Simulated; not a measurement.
Theory: DFT PBE, scalar-relativistic, plane waves, PAW. All cells share a 420 eV cutoff and Γ-centred k meshes spaced at most about 0.3 Å⁻¹ (about 0.25 or finer for metals, 2π included). Spin is collinear.

Temperature and zero-point effects are left out.

Compare these two cells of VTe8Mo3, each relaxed at this level.

A. (parallel moments up to 1.0 μB)

```cif
data_structure
_symmetry_space_group_name_H-M 'P-6m2'
_symmetry_Int_Tables_number 187
_cell_length_a 3.5660
_cell_length_b 3.5660
_cell_length_c 34.7842
_cell_angle_alpha 90.000
_cell_angle_beta 90.000
_cell_angle_gamma 120.000
_cell_volume 383.06
loop_
_atom_site_label
_atom_site_type_symbol
_atom_site_symmetry_multiplicity
_atom_site_Wyckoff_symbol
_atom_site_fract_x
_atom_site_fract_y
_atom_site_fract_z
_atom_site_occupancy
V1 V 1 a 0.00000 0.00000 0.00000 1
Te1 Te 2 h 0.33333 0.66667 0.19587 1
Te2 Te 2 h 0.33333 0.66667 0.44813 1
Te3 Te 2 h 0.33333 0.66667 0.70040 1
Te4 Te 2 h 0.33333 0.66667 0.94933 1
Mo1 Mo 2 g 0.00000 0.00000 0.24773 1
Mo2 Mo 1 b 0.00000 0.00000 0.50000 1
```

B. (parallel moments up to 0.5 μB, small opposite ones on other atoms)

```cif
data_structure
_symmetry_space_group_name_H-M 'P-3m1'
_symmetry_Int_Tables_number 164
_cell_length_a 7.0804
_cell_length_b 7.0804
_cell_length_c 7.9413
_cell_angle_alpha 90.000
_cell_angle_beta 90.000
_cell_angle_gamma 120.000
_cell_volume 344.78
loop_
_atom_site_label
_atom_site_type_symbol
_atom_site_symmetry_multiplicity
_atom_site_Wyckoff_symbol
_atom_site_fract_x
_atom_site_fract_y
_atom_site_fract_z
_atom_site_occupancy
V1 V 1 a 0.00000 0.00000 0.00000 1
Te1 Te 6 i 0.83640 0.16360 0.77173 1
Te2 Te 2 d 0.33333 0.66667 0.76946 1
Mo1 Mo 3 e 0.50000 0.00000 0.00000 1
```

Question: Which is lower in energy, and by how much?

Answer: A is lower, by 122 meV/atom. A has space group P-6m2 (No. 187), 31.9 Å³/atom and a gap of 0.16 eV on its mesh; B has space group P-3m1 (No. 164), 28.7 Å³/atom and no gap. Counting Te atoms around Mo and V (those within 1.25 times the shortest such distance or 1.15 times the sum of covalent radii), A and B both have V 6, Mo 6. Both come from invented guesses.

Weakly bound directions are ill-defined at this level, which has no dispersion term (P-6m2, P-3m1), and this can change margins and order among such cells. These runs have no spin–orbit coupling, which can matter for Te. Kohn–Sham gaps at this level usually fall short of measured ones. The missing spin–orbit coupling can work the other way here. The magnetic state reached may not be the lowest. Cells relaxed within their symmetry can be saddle points. Some types were kept out of the candidates beforehand, so the set may lack a known form.

The lower energy of A goes with trigonal-prismatic coordination of every metal, whereas B places V and Mo together in octahedral layers. For Mo(IV), d², the prismatic field splits off a mainly dz² level that the two electrons fill. In the octahedral field they only partly fill the t2g-derived bands, consistent with B being metallic. V(IV) has one d electron fewer, so in A its dz²-like band is half filled. Exchange splitting of that band probably accounts for both the moment of up to 1.0 μB and the small gap.

The 122 meV/atom is not a mixing energy, because coordination and metal distribution change together: A keeps V and Mo in separate layers. It probably also overstates the preference for prisms, since the metal sites in B are fixed by symmetry and cannot form the metal–metal bonded chains that stabilise distorted octahedral MoTe2. The larger volume of A reflects wide spacing between layers whose Te atoms face each other directly, not weaker Mo–Te or V–Te bonding.
